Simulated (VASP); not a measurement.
## CdO: relaxation of cell and atoms with PBE

The system is CdO.

```
CELL_PARAMETERS angstrom
2.55843 0.00000 0.00000
0.00000 2.55843 0.00000
0.00000 0.00000 2.55843
ATOMIC_POSITIONS crystal
Cd 0.00000 0.00000 0.00000
O 0.50000 0.50000 0.50000
```

The cell was built by a generator and needn't be a form met in nature.

```yaml
Program: VASP 6.6.1
Task: relaxation of cell and atoms
Functional: PBE
Potentials_or_basis: VASP PAW PBE potentials, release 64 (Cd, O)
Cutoff: 520 eV
k_mesh: 4 × 4 × 4
Occupations: gaussian, width 0.1 eV
Spin: no spin polarisation
Target_pressure: 150 GPa
Further_INCAR_settings: ALGO = Normal; EDIFF = 1e-07; IBRION = 2; EDIFFG = -0.002; NSW = 80; ISIF = 3
Target_pressure: 150 GPa
```

- Pressure after relaxing: 150.0 GPa
- Band gap on the k mesh: 0.35 eV, indirect (least direct gap 2.77 eV)

Final structure:
```yaml
crystal:
  lattice:
    - [2.55843, 0.00000, 0.00000]
    - [0.00000, 2.55843, 0.00000]
    - [0.00000, 0.00000, 2.55843]
  atoms:
    - { symbol: Cd, position: [0.00000, 0.00000, 0.00000] }
    - { symbol: O, position: [0.50000, 0.50000, 0.50000] }
```

Levels at points of the mesh, in eV from the valence-band top:
| k point | band 7 | band 8 | band 9 | band 10 | band 11 | band 12 |
| --- | --- | --- | --- | --- | --- | --- |
| (0.00, 0.00, 0.00) | -2.42 | -2.42 | -2.42 | 0.35 | 16.65 | 16.65 |
| (0.50, 0.00, 0.00) | -4.80 | 0.00 | 0.00 | 6.31 | 8.91 | 14.88 |
| (0.50, 0.50, 0.00) | -6.69 | -6.04 | -1.28 | 5.42 | 11.96 | 11.96 |
| (0.50, 0.50, 0.50) | -0.60 | -0.60 | -0.60 | 6.27 | 6.27 | 6.27 |

Run time: 3.3 s on 1 thread of AMD EPYC 7R13 Processor (Zen 3), on a shared host, peak memory 0.09 GiB.

Caveat: the k mesh is coarse (spacing up to 0.61 Å⁻¹), so the values aren't converged; the relaxation stopped at its first step, so nothing moved; the cell is relaxed towards a set pressure, so the enthalpy falls and the energy may rise. PBE gaps usually lie below the measured ones, often by a third to a half.
